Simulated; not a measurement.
Wanted: the native input for a run.

```
Task                : relaxation of cell and atoms
Functional          : BLYP
Dispersion          : D4
Potentials or basis : built-in PAW
Cutoff              : 420 eV (not typed: the program's choice for these potentials)
k mesh              : 7 × 7 × 7
Occupations         : fermi-dirac, width 0.05 eV
Spin                : no spin polarisation
```

TaTe:

```xyz
2
Lattice="3.6169 0.0000 0.0000 0.0000 3.6169 0.0000 0.0000 0.0000 3.6169" Properties=species:S:1:pos:R:3 pbc="T T T"
Ta    0.0000    0.0000    0.0000
Te    1.8085    1.8085    1.8085
```

The cell was built by a generator and needn't be a form met in nature.

One way to write it, as run:

input.yaml

```yaml
crystal:
  lattice:
    - [3.61694559, 0.0, 0.0]
    - [0.0, 3.61694559, 0.0]
    - [0.0, 0.0, 3.61694559]
  atoms:
    - { symbol: Ta, position: [0.0, 0.0, 0.0] }
    - { symbol: Te, position: [0.5, 0.5, 0.5] }
hamiltonian:
  xc: blyp
  pseudopotentials: { kind: paw }
  dispersion: d4
kpoints:
  mp_grid: { grid: [7, 7, 7] }
scf:
  occupations: { method: fermi_dirac, width: 0.05 }
output:
  forces: true
  stress: true
  eigenvalues: true
  write_density: true
  write_potential: true
  elf: true
  volumetric_format: npy
relax:
  f_tol: 0.01
  max_steps: 40
  cell: { stress_tol: 0.05 }
```

Potentials or basis: built-in PAW.

Command:

```sh
$ dft run input.yaml --threads 2 --pin off --max-ram 5632MiB --backend cpu --events-out ev --progress --plain --runs-dir out
```

Results of the run:

The relaxed volume is 20.09 Å³/atom, the relaxed cell is a = 3.425 Å, b = 3.425 Å, c = 3.425 Å, α = 90.00°, β = 90.00°, γ = 90.00° and the space group after relaxing (to 0.05 Å) is Pm-3m (No. 221). The energy gained by relaxing is 198.6 meV/atom and the ionic steps are 5. The pressure after relaxing is 0.0 GPa and the band gap on the k mesh is none (metal or under the smearing width).

Caveat: the volume moved by over 15 %; the plane-wave basis is chosen anew once the cell has moved, so the energies of steps on either side of that aren't comparable; pairwise dispersion overbinds metals, which lowers pressure and volume; the PAW data sets come from PBE, with cores solved anew for the run's functional, which leaves a small shift of forces and pressure.

It took 5.8 s on 2 threads of Intel(R) Xeon(R) Processor @ 2.70GHz, with other jobs on the host, peak memory 0.36 GiB.
